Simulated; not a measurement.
Level of theory: DFT PBE, scalar-relativistic, plane waves, PAW. All cells share a 420 eV cutoff and Γ-centred k meshes spaced about 0.3 Å⁻¹ or finer (0.25 for metals, 2π included). Collinear spin in cells that started with moments and kept them past the coarse steps, no spin elsewhere.

These are static total energies at zero pressure. All come from trial cells, and lower structures may exist.

Problem. These unrelaxed guesses for ReMoS4 are each relaxed within their symmetry. Order them by the energy at which they end, lowest first.
A.

```xyz
6
Lattice="3.7600 0.0000 0.0000 -1.8800 3.2562 0.0000 0.0000 0.0000 9.5041" Properties=species:S:1:pos:R:3 pbc="T T T"
Re    0.0000    2.1708    4.7521
Mo    0.0000    0.0000    0.0000
S     0.0000    2.1708    1.9445
S     0.0000    0.0000    2.8152
S     0.0000    0.0000    6.6890
S     0.0000    2.1708    7.5597
```

B.

```xyz
6
Lattice="3.4853 0.0000 0.0000 -1.7427 3.0184 0.0000 0.0000 0.0000 13.1938" Properties=species:S:1:pos:R:3 pbc="T T T"
Re    0.0000    0.0000    6.5969
Mo    0.0000    0.0000    0.0000
S     0.0000    2.0122   11.5845
S     0.0000    2.0122    4.8991
S     1.7427    1.0061    8.2947
S     1.7427    1.0061    1.6092
```

Solution. A (ends in P-6m2, 0 meV/atom), B (ends in P-3m1, 166 meV/atom).

No dispersion correction is applied, so the spacing and binding between layers, chains or molecules are poorly described (P-6m2, P-3m1), and this can change margins and order among such cells. These runs have no spin–orbit coupling, which can matter for Re. In P-3m1 an odd number of electrons in the primitive cell allows no gap without spin; a larger cell or a magnetic state could open one. Another magnetic order may lie lower. Cells relaxed within their symmetry can be saddle points. Some candidate types were left out of the draw beforehand, so a known form may be missing.

Cost: 4 of the runs behind this (PBE cell relaxation; inputs of 6 atoms) took 29 s to 2.7 min of wall time each, on one thread of Arm Neoverse V2. Launch command: `dft run input.yaml --threads 1 --pin off --max-ram 2560MiB --backend cpu --events-out ev --progress --plain --runs-dir out`. The hosts were shared with other jobs. The program was a development build.
